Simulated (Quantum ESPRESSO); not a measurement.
# LiF (Griceite): from the cell to the phonon bands, part 3 of 4

Wanted: phonon bands, density of states and zone-centre response of LiF (Griceite).

Quantum ESPRESSO 7.5; DFT LDA, scalar-relativistic, plane waves, PseudoDojo norm-conserving pseudopotentials.

So far, highest frequency (cm⁻¹): step 7 (interpolated phonon bands) 672.

## 10. Sum rules set otherwise (asr no)

Without the rule the raw error of the acoustic modes shows.

dynmat.in reads:

```
&INPUT
  fildyn = 'x.dyn1'
  asr    = 'no'
  fileig = 'dynmat.eig'
  lperm  = .true.
/
```

The run is started by

```console
> dynmat.x -in dynmat.in > dynmat.out
```

Numbers of over 12 decimals in the logs are rounded to 6 here.

The log of the run:

```text
[banner, memory and clock lines left out]
Program DYNMAT v.7.5

     Reading Dynamical Matrix from file x.dyn1
     ...Force constants read
     ...epsilon and Z* read
     A direction for q was not specified:TO-LO splitting will be absent

     Polarizability (A^3 units)
     multiply by 0.729253 for Clausius-Mossotti correction
         1.319387   -0.000000   -0.000000
        -0.000000    1.319387   -0.000000
        -0.000000   -0.000000    1.319387

     IR activities are in (D/A)^2/amu units

# mode   [cm-1]    [THz]      IR
    1      1.81    0.0544    0.0000
    2      1.81    0.0544    0.0000
    3      1.81    0.0544    0.0000
    4    342.87   10.2791    4.9261
    5    342.87   10.2791    4.9261
    6    342.87   10.2791    4.9261

Electronic dielectric permittivity tensor (relative, adimensional)
         2.113800   -0.000000   -0.000000
        -0.000000    2.113800   -0.000000
        -0.000000   -0.000000    2.113800

 ... with zone-center polar mode contributions
         8.117421    0.000000    0.000000
         0.000000    8.117421    0.000000
         0.000000    0.000000    8.117421
```

Elapsed: 0.47 s, on 1 thread of Arm Neoverse V2, shared host.

Zone-centre frequencies as printed; negative means imaginary. Modes:

| mode | frequency (cm⁻¹) |
| --- | --- |
| 1 | 1.81 |
| 2 | 1.81 |
| 3 | 1.81 |
| 4 | 342.9 |
| 5 | 342.9 |
| 6 | 342.9 |

Against the first rule no mode moves by more than 1.9 cm⁻¹.

## 11. Sum rules set otherwise: a sum rule for molecules or wires on a crystal

This rule also removes rotations, which suits wires and not a crystal; it is tried to see the harm.

dynmat.in reads:

```
&INPUT
  fildyn = 'x.dyn1'
  asr    = 'one-dim'
  fileig = 'dynmat.eig'
  lperm  = .true.
/
```

The run is started by

```console
> dynmat.x -in dynmat.in > dynmat.out
```

The log of the run:

```text
[banner, memory and clock lines left out]
Program DYNMAT v.7.5

     Reading Dynamical Matrix from file x.dyn1
     ...Force constants read
     ...epsilon and Z* read
asr rotation axis in 1D system=    3
     Acoustic Sum Rule: || Z*(ASR) - Z*(orig)|| =    1.473320E+00
     Acoustic Sum Rule: ||dyn(ASR) - dyn(orig)||=    9.046333E-02
     A direction for q was not specified:TO-LO splitting will be absent

     Polarizability (A^3 units)
     multiply by 0.729253 for Clausius-Mossotti correction
         1.319387   -0.000000   -0.000000
        -0.000000    1.319387   -0.000000
        -0.000000   -0.000000    1.319387

     IR activities are in (D/A)^2/amu units

# mode   [cm-1]    [THz]      IR
    1     -0.00   -0.0000    0.0000
    2     -0.00   -0.0000    0.0000
    3      0.00    0.0000    0.0000
    4      0.00    0.0000    0.0000
    5    342.88   10.2793    4.9261
    6    342.88   10.2793    4.9261

Electronic dielectric permittivity tensor (relative, adimensional)
         2.113800   -0.000000   -0.000000
        -0.000000    2.113800   -0.000000
        -0.000000   -0.000000    2.113800

 ... with zone-center polar mode contributions
         5.115451   -3.001651    0.000000
        -3.001651    5.115451   -0.000000
         0.000000   -0.000000    8.117102
```

Wall time 0.49 s (1 thread).

The program raised no error, yet the settings are not those of a careful run.

The fault: a sum rule for molecules or wires on a crystal; 1 optical mode is projected out to zero frequency, as if it were a rotation, and the static dielectric tensor is spoilt.

For a crystal the rule has to be 'simple' or 'crystal'.

Zone-centre frequencies as printed; negative means imaginary. Modes:

| mode | frequency (cm⁻¹) |
| --- | --- |
| 1 | 0 |
| 2 | 0 |
| 3 | 0 |
| 4 | 0 |
| 5 | 342.9 |
| 6 | 342.9 |

## 12. The LO-TO splitting (1 0 0)

A longitudinal polar mode sets up a macroscopic field that stiffens it; the term hangs on the direction from which q goes to zero.

dynmat.in reads:

```
&INPUT
  fildyn = 'x.dyn1'
  asr    = 'simple'
  fileig = 'dynmat.eig'
  q(1)   = 1.0
  q(2)   = 0.0
  q(3)   = 0.0
/
```

The run is started by

```console
> dynmat.x -in dynmat.in > dynmat.out
```

The log of the run:

```text
[banner, memory and clock lines left out]
Program DYNMAT v.7.5

     Reading Dynamical Matrix from file x.dyn1
     ...Force constants read
     ...epsilon and Z* read

     Polarizability (A^3 units)
     multiply by 0.729253 for Clausius-Mossotti correction
         1.319387   -0.000000   -0.000000
        -0.000000    1.319387   -0.000000
        -0.000000   -0.000000    1.319387

     IR activities are in (D/A)^2/amu units

# mode   [cm-1]    [THz]      IR
    1     -0.00   -0.0000    0.0000
    2     -0.00   -0.0000    0.0000
    3     -0.00   -0.0000    0.0000
    4    342.88   10.2791    4.9261
    5    342.88   10.2791    4.9261
    6    671.91   20.1433    4.9261
```

Elapsed: 0.47 s, on 1 thread.

This step gave:

```
highest mode moved by the LO-TO term : 671.9 cm⁻¹
```

Zone-centre frequencies as printed; negative means imaginary. Modes:

| mode | frequency (cm⁻¹) |
| --- | --- |
| 1 | 0 |
| 2 | 0 |
| 3 | 0 |
| 4 | 342.9 |
| 5 | 342.9 |
| 6 | 671.9 |

The field moves one mode, from 343 to 672 cm⁻¹; the others stay.

## 13. The dispersion under another sum rule (asr crystal)

The sum rule corrects the force constants themselves, so it can shift branches at any wavevector, low ones most.

matdyn.in reads:

```
&INPUT
  asr              = 'crystal'
  flfrc            = 'x.fc'
  flfrq            = 'x.freq'
  flvec            = 'x.modes'
  q_in_band_form   = .true.
  q_in_cryst_coord = .true.
/
8
  0.0000000   0.0000000   0.0000000   8  ! GAMMA
 -0.0000000   0.5000000   0.5000000   8  ! X
  0.0000000   0.6250000   0.3750000   1  ! U
 -0.3750000   0.3750000   0.0000000   8  ! K
  0.0000000   0.0000000   0.0000000   8  ! GAMMA
  0.0000000   0.5000000   0.0000000   8  ! L
 -0.2500000   0.5000000   0.2500000   8  ! W
 -0.0000000   0.5000000   0.5000000   1  ! X
```

The run is started by

```console
> matdyn.x -in matdyn.in > matdyn.out
```

The log of the run:

```text
[banner, memory and clock lines left out]
Program MATDYN v.7.5

 mass for atomic type   1 not given; uses mass from file x.fc
 mass for atomic type   2 not given; uses mass from file x.fc
 Norm of the difference between old and new effective charges:    8.44e-17

 Norm of the difference between old and new force-constants:   1.51519e-06
```

The job ended after 0.49 s (1 thread).

At the labelled points the branches move by no more than 0.1 cm⁻¹.

## 14. Ground state, volume × 0.97

Bonds stiffen under compression, so frequencies follow the volume; the atoms are not relaxed anew.

scf.in reads:

```
&CONTROL
  calculation = 'scf'
  prefix      = 'x'
  outdir      = './tmp'
  pseudo_dir  = './pseudo'
  tprnfor     = .true.
  tstress     = .true.
/
&SYSTEM
  ibrav       = 0
  nat         = 2
  ntyp        = 2
  ecutwfc     = 92.0
  occupations = 'fixed'
  nbnd        = 7
/
&ELECTRONS
  conv_thr         = 1.0d-12
  mixing_beta      = 0.7
  electron_maxstep = 100
/
ATOMIC_SPECIES
 Li      6.9400  Li.upf
 F      18.9984  F.upf
CELL_PARAMETERS angstrom
    -1.932734545    0.000000000    1.932734545
     0.000000000    1.932734545    1.932734545
    -1.932734545    1.932734545    0.000000000
ATOMIC_POSITIONS crystal
 Li     0.000000000   0.000000000   0.000000000
 F      0.500000000   0.500000000   0.500000000
K_POINTS automatic
 12 12 12 0 0 0
```

The run is started by

```console
> OMP_NUM_THREADS=1 mpirun -n 4 pw.x -nk 4 -in scf.in > scf.out
```

The log of the run:

```text
[banners, grids, parts of the stress and lines that vanish by symmetry left out]
[banner, memory and clock lines left out]
Program PWSCF v.7.5

[...]
kinetic-energy cutoff     =      92.0000  Ry
     charge density cutoff     =     368.0000  Ry
     scf convergence threshold =      1.0E-12
[...]
Exchange-correlation= SLA  PW   NOGX NOGC
                           (   1   4   0   0   0   0   0)
[...]
48 Sym. Ops., with inversion, found
[...]
number of k points=    72
[...]
End of self-consistent calculation
[...]
highest occupied, lowest unoccupied level (ev):     1.5636   11.6333
!    total energy              =     -63.66291465 Ry
[...]
convergence has been achieved in  10 iterations
[...]
atom    1 type  1   force =     0.00000000    0.00000000    0.00000000
     atom    2 type  2   force =    -0.00000000   -0.00000000    0.00000000
     Total force =     0.000000     Total SCF correction =     0.000000
[...]
total   stress  (Ry/bohr**3)                   (kbar)     P=       28.21
[...]
XML data file, charge density, pseudopotentials, collected wavefunctions
```

Run time: 2.4 s. Hardware: 4 MPI ranks; 9.2 s of CPU time.

This step gave:

```yaml
volume_per_atom: 7.220 Å³
pressure: 2.821 GPa
gap_on_the_k_mesh: 10.07 eV
```

## 15. Zone-centre response, volume × 0.97

ph.in reads:

```
phonons
&INPUTPH
  prefix = 'x'
  outdir = './tmp'
  fildyn = 's.dyn'
  tr2_ph = 1.0d-18
  epsil  = .true.
/
0.000000000000 0.000000000000 0.000000000000
```

The run is started by

```console
> OMP_NUM_THREADS=1 mpirun -n 4 ph.x -nk 4 -in ph.in > ph.out
```

The log of the run:

```text
[banners, grids, parts of the stress and lines that vanish by symmetry left out]
[banner, memory and clock lines left out]
Program PHONON v.7.5

     ./tmp/x.save/

     IMPORTANT: XC functional enforced from input :
     Exchange-correlation= PW
                           (   1   4   0   0   0   0   0)
     Any further DFT definition will be discarded
     Please, verify this is what you really want

     G-vector sticks info

     Reading collected, re-writing distributed wavefunctions in ./tmp/

     Number and degeneracy of irreps per q-point
       N         xq(1)         xq(2)         xq(3)   N irreps
       1   0.000000000   0.000000000   0.000000000       2
        3   3

     Calculation of q =    0.0000000   0.0000000   0.0000000

     phonons

     bravais-lattice index     =            0
     lattice parameter (alat)  =       5.1652  a.u.
     unit-cell volume          =      97.4413 (a.u.)^3
     number of atoms/cell      =            2
     number of atomic types    =            2
     kinetic-energy cut-off    =      92.0000  Ry
     charge density cut-off    =     368.0000  Ry
     convergence threshold     =      1.0E-18
     beta                      =       0.7000
     number of iterations used =            4
     Exchange-correlation= PW
                           (   1   4   0   0   0   0   0)

     celldm(1)=    5.16519  celldm(2)=    0.00000  celldm(3)=    0.00000
     celldm(4)=    0.00000  celldm(5)=    0.00000  celldm(6)=    0.00000

     crystal axes: (cart. coord. in units of alat)
               a(1) = ( -0.7071  0.0000  0.7071 )
               a(2) = (  0.0000  0.7071  0.7071 )
               a(3) = ( -0.7071  0.7071  0.0000 )

     reciprocal axes: (cart. coord. in units 2 pi/alat)
               b(1) = ( -0.7071 -0.7071  0.7071 )
               b(2) = (  0.7071  0.7071  0.7071 )
               b(3) = ( -0.7071  0.7071 -0.7071 )

     Atoms inside the unit cell:

     Cartesian axes

     site n.  atom      mass           positions (alat units)
        1  Li      6.9400   tau(    1) = (    0.00000    0.00000    0.00000  )
        2  F      18.9984   tau(    2) = (   -0.70711    0.70711    0.70711  )

     Computing dynamical matrix for
                    q = (   0.0000000   0.0000000   0.0000000 )

     49 Sym.Ops. (with q -> -q+G )

     G cutoff =  248.6911  (  11575 G-vectors)     FFT grid: ( 32, 32, 32)
     number of k points=    72
                       cart. coord. in units 2pi/alat
        k(    1) = (   0.0000000   0.0000000   0.0000000), wk =   0.0011574
        k(    2) = (  -0.0589256   0.0589256  -0.0589256), wk =   0.0092593
        k(    3) = (  -0.1178511   0.1178511  -0.1178511), wk =   0.0092593
        [... further k-points left out ...]

     PseudoPot. # 1 for Li read from file:
     ./pseudo/Li.upf
     Pseudo is Norm-conserving, Zval =  3.0
     Using radial grid of 1944 points,  4 beta functions with:
                l(1) =   0
                l(2) =   0
                l(3) =   1
                l(4) =   1

     PseudoPot. # 2 for F  read from file:
     ./pseudo/F.upf
     Pseudo is Norm-conserving + core correction, Zval =  7.0
     Using radial grid of  824 points,  5 beta functions with:
                l(1) =   0
                l(2) =   0
                l(3) =   1
                l(4) =   1
                l(5) =   2

     Mode symmetry, O_h (m-3m)  point group:

     Electric field:
     Dielectric constant
     Born effective charges as d Force / d E

     Atomic displacements:
     There are    2 irreducible representations

     Representation     1      3 modes -  To be done

     Representation     2      3 modes -  To be done

     Alpha used in Ewald sum =   2.8000

     Electric Fields Calculation

      iter #   1   av.it.:   5.7
      thresh= 1.000E-02 alpha_mix =  0.700 |ddv_scf|^2 =  1.193E-08

      iter #   2   av.it.:  10.1
      thresh= 1.092E-05 alpha_mix =  0.700 |ddv_scf|^2 =  1.735E-10

      iter #   3   av.it.:  10.1
      thresh= 1.317E-06 alpha_mix =  0.700 |ddv_scf|^2 =  8.680E-12

      iter #   4   av.it.:  10.1
      thresh= 2.946E-07 alpha_mix =  0.700 |ddv_scf|^2 =  1.091E-13

      iter #   5   av.it.:  10.2
      thresh= 3.303E-08 alpha_mix =  0.700 |ddv_scf|^2 =  1.363E-16

      iter #   6   av.it.:  10.2
      thresh= 1.168E-09 alpha_mix =  0.700 |ddv_scf|^2 =  1.053E-19

     End of electric fields calculation

          Dielectric constant in cartesian axis

          (       2.122873015       0.000000000      -0.000000000 )
          (       0.000000000       2.122873015       0.000000000 )
          (      -0.000000000       0.000000000       2.122873015 )

          Effective charges (d Force / dE) in cartesian axis without acoustic sum rule applied (asr)

           atom    1  Li    Mean Z*:        1.03848
      Ex  (        1.03848        0.00000        0.00000 )
      Ey  (        0.00000        1.03848       -0.00000 )
      Ez  (        0.00000       -0.00000        1.03848 )
           atom    2  F     Mean Z*:       -1.03845
      Ex  (       -1.03845       -0.00000       -0.00000 )
      Ey  (       -0.00000       -1.03845       -0.00000 )
      Ez  (        0.00000       -0.00000       -1.03845 )

          Effective charges Sum: Mean:        0.00003
              0.00003        0.00000        0.00000
             -0.00000        0.00003       -0.00000
             -0.00000       -0.00000        0.00003

          Effective charges (d Force / dE) in cartesian axis with asr applied:
           atom    1  Li    Mean Z*:        1.03846
      E*x (        1.03846        0.00000        0.00000 )
      E*y (        0.00000        1.03846       -0.00000 )
      E*z (       -0.00000        0.00000        1.03846 )
           atom    2  F     Mean Z*:       -1.03846
      E*x (       -1.03846       -0.00000       -0.00000 )
      E*y (       -0.00000       -1.03846        0.00000 )
      E*z (        0.00000       -0.00000       -1.03846 )

     Representation #   1 modes #   1   2   3

     Self-consistent Calculation

      iter #   1   av.it.:   6.9
      thresh= 1.000E-02 alpha_mix =  0.700 |ddv_scf|^2 =  2.739E-06

      iter #   2   av.it.:  10.6
      thresh= 1.655E-04 alpha_mix =  0.700 |ddv_scf|^2 =  2.574E-09

      iter #   3   av.it.:  10.7
      thresh= 5.073E-06 alpha_mix =  0.700 |ddv_scf|^2 =  1.850E-10

      iter #   4   av.it.:  10.9
      thresh= 1.360E-06 alpha_mix =  0.700 |ddv_scf|^2 =  1.187E-12

      iter #   5   av.it.:  10.5
      thresh= 1.089E-07 alpha_mix =  0.700 |ddv_scf|^2 =  3.313E-15

      iter #   6   av.it.:  10.6
      thresh= 5.756E-09 alpha_mix =  0.700 |ddv_scf|^2 =  1.103E-17

      iter #   7   av.it.:  10.3
      thresh= 3.321E-10 alpha_mix =  0.700 |ddv_scf|^2 =  3.666E-19

     End of self-consistent calculation

     Convergence has been achieved

     Representation #   2 modes #   4   5   6

     Self-consistent Calculation

      iter #   1   av.it.:   5.0
      thresh= 1.000E-02 alpha_mix =  0.700 |ddv_scf|^2 =  2.841E-07

      iter #   2   av.it.:   9.7
      thresh= 5.330E-05 alpha_mix =  0.700 |ddv_scf|^2 =  9.636E-09

      iter #   3   av.it.:  10.1
      thresh= 9.816E-06 alpha_mix =  0.700 |ddv_scf|^2 =  1.273E-11

      iter #   4   av.it.:  10.3
      thresh= 3.567E-07 alpha_mix =  0.700 |ddv_scf|^2 =  4.235E-13

      iter #   5   av.it.:  10.4
      thresh= 6.507E-08 alpha_mix =  0.700 |ddv_scf|^2 =  2.475E-15

      iter #   6   av.it.:  10.7
      thresh= 4.975E-09 alpha_mix =  0.700 |ddv_scf|^2 =  1.567E-18

      iter #   7   av.it.:  10.4
      thresh= 1.252E-10 alpha_mix =  0.700 |ddv_scf|^2 =  1.238E-19

     End of self-consistent calculation

     Convergence has been achieved

     Number of q in the star =    1
     List of q in the star:
          1   0.000000000   0.000000000   0.000000000

          Dielectric constant in cartesian axis

          (       2.122873015       0.000000000      -0.000000000 )
          (       0.000000000       2.122873015       0.000000000 )
          (      -0.000000000       0.000000000       2.122873015 )

          Effective charges (d Force / dE) in cartesian axis without acoustic sum rule applied (asr)

           atom    1  Li    Mean Z*:        1.03848
      Ex  (        1.03848        0.00000        0.00000 )
      Ey  (        0.00000        1.03848       -0.00000 )
      Ez  (        0.00000       -0.00000        1.03848 )
           atom    2  F     Mean Z*:       -1.03845
      Ex  (       -1.03845       -0.00000       -0.00000 )
      Ey  (       -0.00000       -1.03845       -0.00000 )
      Ez  (        0.00000       -0.00000       -1.03845 )

          Effective charges Sum: Mean:        0.00003
              0.00003        0.00000        0.00000
             -0.00000        0.00003       -0.00000
             -0.00000       -0.00000        0.00003

          Effective charges (d Force / dE) in cartesian axis with asr applied:
           atom    1  Li    Mean Z*:        1.03846
      E*x (        1.03846        0.00000        0.00000 )
      E*y (        0.00000        1.03846       -0.00000 )
      E*z (       -0.00000        0.00000        1.03846 )
           atom    2  F     Mean Z*:       -1.03846
      E*x (       -1.03846       -0.00000       -0.00000 )
      E*y (       -0.00000       -1.03846        0.00000 )
      E*z (        0.00000       -0.00000       -1.03846 )

     Diagonalizing the dynamical matrix

     q = (    0.000000000   0.000000000   0.000000000 )

 **************************************************************************
     freq (    1) =       0.059807 [THz] =       1.994933 [cm-1]
     freq (    2) =       0.059807 [THz] =       1.994933 [cm-1]
     freq (    3) =       0.059807 [THz] =       1.994933 [cm-1]
     freq (    4) =      11.098715 [THz] =     370.213293 [cm-1]
     freq (    5) =      11.098715 [THz] =     370.213293 [cm-1]
     freq (    6) =      11.098715 [THz] =     370.213293 [cm-1]
 **************************************************************************

     Mode symmetry, O_h (m-3m)  point group:

     freq (   1-   3) =          2.0  [cm-1]   --> T_1u G_15  G_4- I
     freq (   4-   6) =        370.2  [cm-1]   --> T_1u G_15  G_4- I
```

Run time: 25 s. Hardware: 4 MPI ranks; 100 s of CPU time.

This step gave:

```
largest acoustic frequency at the zone centre before the sum rule : 1.99 cm⁻¹
highest optical zone-centre mode (no LO-TO term)                  : 370.2 cm⁻¹
lowest optical zone-centre mode                                   : 370.2 cm⁻¹
mean high-frequency dielectric constant                           : 2.123
largest Born charge in size (third of the trace)                  : 1.038 e
```

Born charge (rows field, columns displacement), before the sum rule (e), principal values of the symmetric part by kind of site:

| atom | atoms with these values | low | middle | high | mean |
| --- | --- | --- | --- | --- | --- |
| Li1 | 1 | 1.04 | 1.04 | 1.04 | 1.04 |
| F2 | 1 | -1.04 | -1.04 | -1.04 | -1.04 |

In full for Li1:

```
1.04 0.00 0.00
0.00 1.04 0.00
0.00 0.00 1.04
```

High-frequency dielectric tensor:

```
2.12 0.00 0.00
0.00 2.12 0.00
0.00 0.00 2.12
```

The highest optical mode without the LO-TO term lies at 370.2 cm⁻¹.

(Part 3 of 4 ends here.)

[Host names and launcher messages were left out of these logs when they were recorded.]

[Logs are printed without paths, hosts, clocks, repeated set-up lines and the standing remarks that a program may print on its own settings, such as how far it seeks lower states.]

[Hosts, paths, dates, database ids (printed as entryN), source tags and the programs' standing remarks are cut or masked in the printed files.]
